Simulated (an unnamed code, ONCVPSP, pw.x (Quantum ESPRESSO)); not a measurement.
## Equation-of-state test of one ONCV potential (germanium)

Ge, optimised norm-conserving Vanderbilt (ONCV), made with ONCVPSP 4.0.1.1 (patched build) (PBE, scalar-relativistic). Core [Ar] 3d10, reference 4s2 4p2. Waves: 4s: rc 1.90 bohr, ncon 4, nbas 8, qcut 3 1/bohr, 1 projector; 4p: rc 2.45 bohr, ncon 5, nbas 9, qcut 3.2 1/bohr, 1 projector; d scattering state at 0.02 Ha: rc 1.95 bohr, ncon 3, nbas 6, qcut 5.1 1/bohr, 1 projector. Local part: polynomial inside 1.55 bohr (lpopt 5, dvloc0 0 Ha). Core correction: none.

Crystal test: fcc Ge in pw.x 7.5, no spin, 13³ k-points, Fermi–Dirac smearing 0.01 Ry, cutoffs 110/440 Ry. The reference is all-electron LAPW (unnamed code) with the same functional, mesh and smearing; V0 and B0 come from Birch–Murnaghan fits to the pressures at five volumes. Errors are pseudo minus all-electron; Δ is the rms difference of the E(V) curves that follow from these fits, minima aligned, over ±6 % about the mean V0. Mesh and smearing are coarse, so the numbers serve the comparison and aren't converged zero-temperature values; the lattice is a test structure that the element need not adopt.

```
V (Å³/atom)  P all-electron (GPa)  P pseudo (GPa)
     18.596                  3.50            2.98
     19.086                  1.64            1.11
     19.575                  0.01           -0.52
     20.064                 -1.41           -1.94
     20.554                 -2.66           -3.19
```

All-electron: a0 = 4.278 Å (V0 = 19.58 Å³/atom), B0 = 60.8 GPa.

Pseudopotential: mean pressure error (GPa): -0.53; a0 (Å): 4.266; a0 error (%): -0.28; B0 error (%): +3.9; Δ (meV/atom): 2.2. The generator flags a localised state at positive energy (s at 22 eV).

At the middle volume, how do free energy and pressure move when the wave cutoff is lowered (ecutrho kept at four times it)?

```csv
cutoff (Ry),shift of F (meV/atom),shift of P (GPa)
50,+62.2,-0.64
66,+50.6,-0.24
88,+12.4,-0.72
```

The run at the middle volume (84 k-points, 7 iterations) took about 44 s on one core of a shared host (Neoverse-N1, 64 threads, 124 GiB, load 59).
